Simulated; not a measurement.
The numbers come from plane-wave PAW DFT: PBE, with U_eff = 3.61 eV on Mo d (all-electron-ortho-atomic projectors), collinear spin, 420 eV, 6×6×6 Γ-centred k points, fermi-dirac occupations (width 0.0336 eV). Nothing was relaxed.

Computed maps in the lattice plane spanned by b (left to right, 4.02 Å, 12 points from zero) and c (bottom to top, 4.02 Å, 12 points from zero), 90° apart, at height 0.000 along a. The fields are smooth PAW ones with compensation charges, not the true ones near nuclei.

Valence density. Digits on a logarithmic scale: 0 up to 0.03 e/Å³, each further digit a factor of 1.6, 9 from 1.3 e/Å³ up:
```
999789998799
997668986679
776445554467
986433333468
998531113589
999531013599
998531113589
986433333468
776445554467
997668986679
999789998799
999799999799
```

Spin density. Ten even steps from '0' (-0.08 e/Å³) to '9' (0.53 e/Å³):
```
695211111259
154211111245
122111111122
011111111111
011111111111
111111111111
011111111111
011111111111
122111111122
154211111245
695211111259
961100100116
```

**Question.** The cell is SrMoO3. Which atoms lie within 0.2 Å of this plane, and where (fractions of b and c)?

**Answer.** Mo at (0.00, 0.00), O at (0.50, 0.00), O at (0.00, 0.50). The whole cell:
```yaml
crystal:
  lattice:
    - [4.02016, 0.00000, 0.00000]
    - [0.00000, 4.02016, 0.00000]
    - [0.00000, 0.00000, 4.02016]
  atoms:
    - { symbol: Mo, position: [0.00000, 0.00000, 0.00000] }
    - { symbol: O, position: [0.50000, 0.00000, 0.00000] }
    - { symbol: O, position: [0.00000, 0.50000, 0.00000] }
    - { symbol: O, position: [0.00000, 0.00000, 0.50000] }
    - { symbol: Sr, position: [0.50000, 0.50000, 0.50000] }
```

Magnetic state (reached from a saved solution, and it need not be the lowest): Mo1 up.

Origin: a known structure type with other elements, at an estimated volume, so it need not be a known compound.

Time and hardware: the run behind this (5 atoms in its input) needed 2.6 min (wall time) on one thread (processor not recorded). The program was a development build.
